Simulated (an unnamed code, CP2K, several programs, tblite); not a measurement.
Energy against volume for AlGa3Sb4 as one 8-atom ordering (P-4m2) on the zincblende lattice, at fixed shape and fractional coordinates, computed by several methods (PBE and r2SCAN, where shown, with plane waves in the unnamed code); the cell shown is that of r2SCAN. With free coordinates or axes held, a curve is too stiff, and on another method's shape its minimum isn't the method's own volume. Space group P-4m2 (No. 115), tetragonal; a = 4.351 Å, c = 12.255 Å in the conventional setting, 29.00 Å³ an atom. Around Al lie 4 Sb at 2.67 Å; around Sb lie 2 Ga at 2.66 Å and 2 Al at 2.67 Å; around Ga lie 4 Sb at 2.66 Å; around Sb lie 4 Ga at 2.66 Å. Computed, not measured; no magnetism was allowed, and whether the structure is a known phase isn't checked. Energies count from each curve's lowest point; fits are third-order Birch-Murnaghan.

```
CELL_PARAMETERS angstrom
4.35065 0.00000 0.00000
0.00000 4.35065 0.00000
0.00000 0.00000 12.25498
ATOMIC_POSITIONS crystal
Al 0.00000 0.00000 0.00000
Sb 0.00000 0.50000 0.12607
Ga 0.50000 0.50000 0.25108
Sb 0.50000 0.00000 0.37552
Ga 0.00000 0.00000 0.50000
Sb 0.00000 0.50000 0.62448
Ga 0.50000 0.50000 0.74892
Sb 0.50000 0.00000 0.87393
```

GFN1-xTB (tblite), on the shape of the cell shown, as a cluster of 32 atoms at the zone centre:
```csv
V (Å³/atom),E (meV/atom)
25.516,188.71
27.256,64.70
28.996,9.33
30.735,0.00
32.475,22.02
```
This method gives a far smaller gap than DFT in a full basis, or none.
V₀ = 30.28 Å³ an atom and B₀ = 55 GPa.

**Question.** PBE/DZVP (CP2K), on the shape of the cell shown, gives
```tsv
V (Å³/atom)	E (meV/atom)
25.516	147.69
27.256	51.25
28.996	8.25
30.735	0.00
32.475	18.12
```
What equilibrium volume and bulk modulus follow?

**Answer.** V₀ = 30.29 Å³ an atom and B₀ = 44 GPa.

PBE, on the shape of its own relaxed cell:

| V (Å³/atom) | E (meV/atom) |
| --- | --- |
| 28.235 | 16.99 |
| 29.136 | 3.87 |
| 30.038 | 0.00 |
| 30.939 | 3.42 |
| 31.840 | 13.25 |

V₀ = 30.04 Å³ an atom and B₀ = 44 GPa.

light PBE (260 eV, its own mesh), on the shape of the cell shown:
```tsv
V (Å³/atom)	E (meV/atom)
26.676	155.39
27.836	73.62
28.996	34.25
30.155	18.72
31.315	0.00
32.475	2.75
```
The points scatter about a smooth fit, as a low cutoff and a light mesh can make them, so no fit is quoted.

**Question.** r2SCAN, on the shape of its own relaxed cell, gives
```tsv
V (Å³/atom)	E (meV/atom)
27.256	19.72
28.126	4.63
28.996	0.00
29.865	4.21
30.735	15.88
```
What equilibrium volume and bulk modulus follow?

**Answer.** V₀ = 28.99 Å³ an atom and B₀ = 54 GPa.

No spin-orbit coupling is included; it can move band edges with weight on the heavy atoms by tenths of an eV.

Wall time of the runs, where recorded: PBE single point in the unnamed code (11 runs, 8 atoms), 1.4 to 15 s each on 2 threads; r2SCAN single point in the unnamed code (5 runs, 8 atoms), 24 to 30 s each on 2 threads. They ran on Arm Neoverse V1. The hosts were shared, and the unnamed code was a development build.
